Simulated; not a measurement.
The calculation used DFT PBE, scalar-relativistic, plane waves, PAW. All cells share a 420 eV cutoff and Γ-centred k meshes spaced at most about 0.3 Å⁻¹ (about 0.25 or finer for metals, 2π included). Collinear spin in cells that started with moments and kept them past the coarse steps, no spin elsewhere.

Each of these unrelaxed guesses is relaxed in cell and atoms within its symmetry. A guess keeps its type if space group and coordination stay and the shape of the cell changes little (axis ratios within about 15 %, angles within 6°); the volume may change.

1. Ga4SbAs3

```
CELL_PARAMETERS angstrom
3.94896 0.00000 0.00000
-1.97448 3.41990 0.00000
0.00000 0.00000 13.02500
ATOMIC_POSITIONS crystal
Ga 0.33333 0.66667 0.49999
Ga 0.33333 0.66667 0.99999
Ga 0.66667 0.33333 0.24999
Ga 0.66667 0.33333 0.74999
Sb 0.33333 0.66667 0.18701
As 0.33333 0.66667 0.68701
As 0.66667 0.33333 0.43701
As 0.66667 0.33333 0.93701
```

2. Be2SO3 (collinear spin from parallel moments)

```
CELL_PARAMETERS angstrom
2.71099 0.00000 0.00000
0.00000 2.71099 0.00000
0.00000 0.00000 8.30926
ATOMIC_POSITIONS crystal
Be 0.00000 0.00000 0.33928
Be 0.00000 0.00000 0.66072
S 0.00000 0.00000 0.00000
O 0.50000 0.50000 0.18173
O 0.50000 0.50000 0.50000
O 0.50000 0.50000 0.81827
```

3. BiTe3O2

```
CELL_PARAMETERS angstrom
6.23902 0.00000 0.00000
-3.11951 5.40315 0.00000
0.00000 0.00000 5.11466
ATOMIC_POSITIONS crystal
Bi 0.00000 0.00000 0.50000
Te 0.00000 0.50000 0.00000
Te 0.50000 0.00000 0.00000
Te 0.50000 0.50000 0.00000
O 0.33333 0.66667 0.72354
O 0.66667 0.33333 0.27646
```

Task: Which guesses survive the relaxation?

Result: Guess 1 keeps its type.

| guess | kept | start group | end group | V start (Å³/atom) | V end | b/a and c/a, end over start | nearest neighbours start | nearest neighbours end |
| --- | --- | --- | --- | --- | --- | --- | --- | --- |
| 1 | yes | P3m1 | P3m1 | 22.0 | 25.2 | 1.00, 1.00 | As 4, Ga 4, Sb 4 | As 4, Ga 4, Sb 4 |
| 2 | no | P4/mmm | P4/mmm | 10.2 | 9.0 | 1.00, 1.18 | Be 8, O 9/10, S 12 | Be 4, O 2/5, S 6 |
| 3 | no | P-3m1 | P6/mmm | 28.7 | 25.2 | - | Bi 18, O 3, Te 2 | Bi 2, O 3, Te 2 |

Neighbours count within 15 % of an atom's shortest distance; end groups are read at 0.02 Å (0.05 Å in metals).

These runs have no spin–orbit coupling, which can matter for Bi, Sb and Te. In BiTe3O2 P6/mmm an odd number of electrons in the primitive cell allows no gap without spin; a larger cell or a magnetic state could open one. A magnetic state wasn't ruled out in cells without spin, among them BiTe3O2 P6/mmm. The magnetic state reached may not be the lowest. Cells relaxed within their symmetry can be saddle points.

In counts of neighbours, a slash parts the counts of unlike sites.

Time and hardware: 3 of the runs behind this (PBE cell relaxation; inputs of 6 to 8 atoms) needed 4.6 to 10 min of wall time each, on one thread of Intel Xeon at 2.5 GHz (Skylake/Cascade Lake). Launch command: `dft run input.yaml --threads 1 --pin off --max-ram 2560MiB --backend cpu --events-out ev --progress --plain --runs-dir out`. The hosts were shared with other jobs. The program was a development build.
